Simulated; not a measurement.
## A plane-wave run on FeGe2

input.yaml

```yaml
crystal:
  lattice:
    - [0.0, 0.0, 4.767676]
    - [2.925945, -2.925945, 2.383838]
    - [2.925945, 2.925945, -2.383838]
  atoms:
    - { symbol: Ge, position: [0.66, 0.5, 0.82] }
    - { symbol: Ge, position: [0.16, 0.18, 0.5] }
    - { symbol: Ge, position: [0.34, 0.5, 0.18] }
    - { symbol: Ge, position: [0.84, 0.82, 0.5] }
    - { symbol: Fe, position: [0.25, 0.0, 0.0] }
    - { symbol: Fe, position: [0.75, 0.0, 0.0] }
  symmetry: { tolerance: 0.0003 }
kpoints:
  mp_grid: { grid: [6, 6, 6], shift: [0, 0, 0] }
  band_path:
    path:
      - [0.0, 0.0, 0.0]
      - [0.0, 0.0, 0.5]
      - [0.0, 0.5, 0.5]
      - [0.0, 0.0, 0.0]
      - [0.83188771, 0.41594385, -0.41594385]
      - [0.16811229, 0.58405615, 0.41594385]
      - [0.0, 0.5, 0.5]
      - [0.0, 0.0, 0.5]
      - [0.5, 0.25, 0.25]
      - [0.5, 0.5, 0.0]
      - [0.0, 0.0, 0.0]
    npoints: 6
magnetization:
  noncollinear: true
  spin_orbit: true
scf:
  occupations: { method: fermi_dirac }
  lower_state_search: "off"
  max_iter: 200
hamiltonian:
  pseudopotentials: { kind: paw_fr }
  xc: r2scan
basis:
  ecutwfc: 500
  fft_grid_basis: typed
output:
  forces: true
  stress: true
  eigenvalues: true
  bader: true
  populations: true
  elf: true
  write_potential: true
  volumetric_format: npy
  dos:
    e_range: [-12, 8]
    de: 0.05
    projected: { site_lists: { Fe: [Fe], Ge: [Ge] } }
    method: { smearing: { sigma: 0.1, scheme: gaussian } }
checkpoint:
  read: saved_state
```

The run starts from an earlier solution of this cell. The state carries no moments; the state need not be the lowest.

Parts of the output:

```
Pseudopotentials: kind: paw_fr
Pseudopotential: Ge, paw_fr, valence charge 14, recommended cutoff 500 eV (meta_gga), Ge.paw#standard-fr
Pseudopotential: Fe, paw_fr, valence charge 16, recommended cutoff 500 eV (meta_gga), Fe.paw#standard-fr
Functional definition: r2SCAN
  exchange = r2scan_x(k0 = k0, k1 = k1, a1 = a1)
  correlation = r2scan_c
Crystal: 6 atoms, lattice volume = 81.634 Å³
Basis set: ecut = 500 eV, 2065 PW (Γ), exchange–correlation on 144×144×144 points (64 copies of the dense FFT grid, shifted against one another)
Bands: 106, of which v1, the nominal top of the filled ones, is band 88 counted from 1 (87 counted from 0)
Symmetry: 16 space group operations + 16 with time reversal
Magnetic group: BNS 140.542 (UNI 1202), of the structure as read, at distance tolerance 1.3e-3 Å
k-points: 30 of 216
Initial density: read from a saved state, or passed on in memory by an earlier SCF of this step, an earlier step, the calling program or the single point that the run made first
Functional: x = r2scan, c = r2scan; τ floored in thin density (d = 2e-4 eV/Å³)
Magnetization: |M| = 0.0000 μB,  M = (+0.0000, +0.0000, +0.0000) μB
Absolute magnetization: 0.0000 μB (∫|m|)
  site 0: m = (+0.0000, +0.0000, +0.0000) μB, |m| = 0.0000 μB  (R = 1.03 Å)
  site 1: m = (+0.0000, +0.0000, +0.0000) μB, |m| = 0.0000 μB  (R = 1.03 Å)
  site 2: m = (+0.0000, +0.0000, +0.0000) μB, |m| = 0.0000 μB  (R = 1.03 Å)
  site 3: m = (+0.0000, +0.0000, +0.0000) μB, |m| = 0.0000 μB  (R = 1.03 Å)
  site 4: m = (+0.0000, +0.0000, +0.0000) μB, |m| = 0.0000 μB  (R = 0.98 Å)
  site 5: m = (+0.0000, +0.0000, +0.0000) μB, |m| = 0.0000 μB  (R = 0.98 Å)
Free energy (F): -26168.3898 eV
Harris-Foulkes:  -26168.3898 eV  (|F-HF|=8.99e-9)
Internal energy: -26168.1783 eV  (E = F + TS)
E sigma→0 (E₀):  -26168.2840 eV
Entropy (-TS):   -0.2115 eV (-35.243 meV/atom)
Fermi energy:    15.9494 eV
--- Forces (eV/Å), atoms counted from 1 ---
  atom   1  Ge    -0.1144    -0.1144     0.0000
  atom   2  Ge     0.1144    -0.1144     0.0000
  atom   3  Ge     0.1144     0.1144     0.0000
  atom   4  Ge    -0.1144     0.1144     0.0000
  atom   5  Fe     0.0000     0.0000     0.0000
  atom   6  Fe     0.0000     0.0000     0.0000
--- Stress (GPa, compression-positive) ---
       -1.8045       0.0000       0.0000
        0.0000      -1.8045       0.0000
        0.0000       0.0000       9.8036
  P = ⅓ Tr σ = 2.0649 GPa (20.649 kbar)
--- Löwdin populations: 6 sites ---
  site symbol       q [e]
     0     Ge     14.0634
     1     Ge     14.0634
     2     Ge     14.0634
     3     Ge     14.0634
     4     Fe     15.6954
     5     Fe     15.6954
  spilling = 0.0040 (of n_electrons = 88.0000)
```

Origin: a known structure type with other elements, at an estimated volume, so it need not be a known compound. Caveats: started without moments under time reversal, so no moment could form.

Timing: the run behind this (6 atoms in its input) needed 3.5 min (wall time) on 2 threads (processor not recorded). The program was a development build.
